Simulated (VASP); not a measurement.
**LiBr: single point with PBE**

Crystal: LiBr.

```xyz
4
Lattice="3.8395 0.0000 0.0000 -1.9197 3.3251 0.0000 0.0000 0.0000 6.4260" Properties=species:S:1:pos:R:3 pbc="T T T"
Li    0.0000    0.0000    0.0000
Li    0.0000    0.0000    3.2130
Br    0.0000    2.2167    1.6065
Br    1.9197    1.1084    4.8195
```

The cell was built by a generator and needn't be a form met in nature.

| Quantity | Value |
| --- | --- |
| Program | VASP 6.6.1 |
| Task | single point |
| Functional | PBE |
| Potentials or basis | VASP PAW PBE potentials, release 64 (Li_sv, Br) |
| Cutoff | 520 eV |
| k mesh | 6 × 6 × 4 |
| Occupations | gaussian, width 0.01 eV |
| Spin | no spin polarisation |

The band gap on the k mesh is 4.97 eV, direct.

Levels at points of the mesh, in eV from the valence-band top:
```
           k point  band 7  band 8  band 9  band 10  band 11  band 12  band 13  band 14
(0.00, 0.00, 0.00)   -0.22   -0.13    0.00     0.00     4.97     5.59     8.88     8.88
(0.50, 0.00, 0.00)   -1.93   -1.13   -0.79    -0.29     5.96     6.87     7.43     8.15
(0.00, 0.00, 0.50)   -0.11   -0.11   -0.11    -0.11     5.91     5.91     9.01     9.01
(0.50, 0.00, 0.50)   -0.93   -0.93   -0.75    -0.75     6.26     6.26     7.46     7.46
```

Wall time 15 s on 1 thread of Intel(R) Xeon(R) 6975P-C (Granite Rapids), with other jobs on the host, peak memory 0.19 GiB.

 PBE gaps usually lie below the measured ones, often by a third to a half.
